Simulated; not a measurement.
Theory: DFT PBE, scalar-relativistic, plane waves, PAW. Settings: cutoff 420 eV, Γ-centred meshes spaced at most about 0.3 Å⁻¹, and about 0.25 Å⁻¹ or finer for metals (2π included), Gaussian smearing. No spin polarisation.

These are static total energies at zero pressure.

Two forms of Hf2Ge3Ru were relaxed alike.

A.

```cif
data_structure
_symmetry_space_group_name_H-M 'P-4m2'
_symmetry_Int_Tables_number 115
_cell_length_a 3.5423
_cell_length_b 3.5423
_cell_length_c 8.8760
_cell_angle_alpha 90.000
_cell_angle_beta 90.000
_cell_angle_gamma 90.000
_cell_volume 111.37
loop_
_atom_site_label
_atom_site_type_symbol
_atom_site_symmetry_multiplicity
_atom_site_Wyckoff_symbol
_atom_site_fract_x
_atom_site_fract_y
_atom_site_fract_z
_atom_site_occupancy
Hf1 Hf 2 g 0.00000 0.50000 0.75454 1
Ge1 Ge 1 b 0.50000 0.50000 0.00000 1
Ge2 Ge 2 g 0.00000 0.50000 0.42365 1
Ru1 Ru 1 a 0.00000 0.00000 0.00000 1
```

B.

```cif
data_structure
_symmetry_space_group_name_H-M 'P4/mmm'
_symmetry_Int_Tables_number 123
_cell_length_a 3.0805
_cell_length_b 3.0805
_cell_length_c 10.7232
_cell_angle_alpha 90.000
_cell_angle_beta 90.000
_cell_angle_gamma 90.000
_cell_volume 101.76
loop_
_atom_site_label
_atom_site_type_symbol
_atom_site_symmetry_multiplicity
_atom_site_Wyckoff_symbol
_atom_site_fract_x
_atom_site_fract_y
_atom_site_fract_z
_atom_site_occupancy
Hf1 Hf 2 g 0.00000 0.00000 0.31529 1
Ge1 Ge 2 h 0.50000 0.50000 0.13776 1
Ge2 Ge 1 d 0.50000 0.50000 0.50000 1
Ru1 Ru 1 a 0.00000 0.00000 0.00000 1
```

Question: Which form is favoured at zero pressure, and by what margin per atom?

Answer: B is lower, by 148 meV/atom. A has space group P-4m2 (No. 115), 18.6 Å³/atom and no gap on its mesh; B has space group P4/mmm (No. 123), 17.0 Å³/atom and no gap. Counting Ge atoms around Hf and Ru (those within 1.25 times the shortest such distance or 1.15 times the sum of covalent radii), A has Hf 7, Ru 4 and B has Hf 8, Ru 8. The denser one is the lower, and pressure would at first widen the difference. Both come from invented guesses.

Spin–orbit coupling, which can matter for Hf, is left out. Cells relaxed within their symmetry can be saddle points.
